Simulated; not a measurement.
All numbers below come from DFT PBE, scalar-relativistic, plane waves, PAW. All cells share a 420 eV cutoff and Γ-centred k meshes spaced at most about 0.3 Å⁻¹ (about 0.25 or finer for metals, 2π included). No spin polarisation.

Each guess is relaxed in cell and atoms at zero pressure, on a coarse mesh first where it starts far from rest and then on a converged one. The steps can't lower the symmetry of the start, but it can rise. Energies are static (0 K, no zero-point motion).

Two unrelaxed guesses for Ti3Ge8Mo:

A.

```
CELL_PARAMETERS angstrom
3.51994 -8.67887 0.00000
3.51994 8.67887 0.00000
0.00000 0.00000 3.51994
ATOMIC_POSITIONS crystal
Ti 0.00000 0.00000 0.00000
Ti 0.00000 0.50000 0.50000
Ti 0.50000 0.00000 0.50000
Ge 0.33084 0.66916 0.00000
Ge 0.33084 0.16916 0.50000
Ge 0.83084 0.66916 0.50000
Ge 0.83084 0.16916 0.00000
Ge 0.16916 0.83084 0.00000
Ge 0.16916 0.33084 0.50000
Ge 0.66916 0.83084 0.50000
Ge 0.66916 0.33084 0.00000
Mo 0.50000 0.50000 0.00000
```

B.

```
CELL_PARAMETERS angstrom
2.61983 -4.56715 0.00000
2.61983 4.56715 0.00000
0.00000 0.00000 8.98700
ATOMIC_POSITIONS crystal
Ti 0.50000 0.50000 0.50000
Ti 0.00000 0.50000 0.25000
Ti 0.50000 0.00000 0.75000
Ge 0.50000 0.50000 0.83263
Ge 0.00000 0.00000 0.33263
Ge 0.00000 0.50000 0.91737
Ge 0.50000 0.00000 0.41737
Ge 0.00000 0.50000 0.58263
Ge 0.50000 0.00000 0.08263
Ge 0.50000 0.50000 0.16737
Ge 0.00000 0.00000 0.66737
Mo 0.00000 0.00000 0.00000
```

**Question.** Which guess leads to the lower structure, and by how much?

**Answer.** B ends lower, by 88 meV/atom. A: Cmmm at 17.9 Å³/atom → Cmmm at 16.1 Å³/atom; B: C222 at 17.9 Å³/atom → C222 at 15.9 Å³/atom. Counting Ge atoms around Mo and Ti (those within 1.25 times the shortest such distance or 1.15 times the sum of covalent radii), the end of A and the end of B both have Ti 10, Mo 10. The end of B holds Ge–Ge chains (shortest 2.63 Å); in the end of A the shortest Ge–Ge distance is 2.73 Å, near bonding range too. End of A. Conventional cell: a = 6.854 Å, b = 17.141 Å, c = 3.287 Å. Ti on a site of symmetry mmm is surrounded by 10 Ge at 2.76–2.88 Å, 2 Ti at 3.29 Å and 2 Mo at 3.43 Å; Ge on a site of symmetry m2m is surrounded by 4 Ti at 2.77 Å, 5 Ge at 2.78–2.84 Å, 1 Mo at 2.85 Å and 4 Ge at 3.29–3.43 Å; Mo is surrounded by 10 Ge at 2.72–2.85 Å, 2 Mo at 3.29 Å and 2 Ti at 3.43 Å; 3 more sites not described. End of B. Conventional cell: a = 5.019 Å, b = 8.823 Å, c = 8.639 Å. Ti on a site of symmetry 222 has 4 Ge at 2.64 Å, 6 Ge at 2.88–2.90 Å and 4 Ti at 3.33 Å; Ge on its first site has 2 Ge at 2.63 Å, 2 Ti at 2.64 Å, 1 Ti at 2.88 Å, 3 Ge at 2.89 Å, 2 Mo at 2.90 Å and 4 Ge at 3.32–3.36 Å; Mo is surrounded by 4 Ge at 2.65 Å, 6 Ge at 2.87–2.90 Å and 4 Ti at 3.34 Å; 4 more sites not described.

Ends held by symmetry can be saddle points.
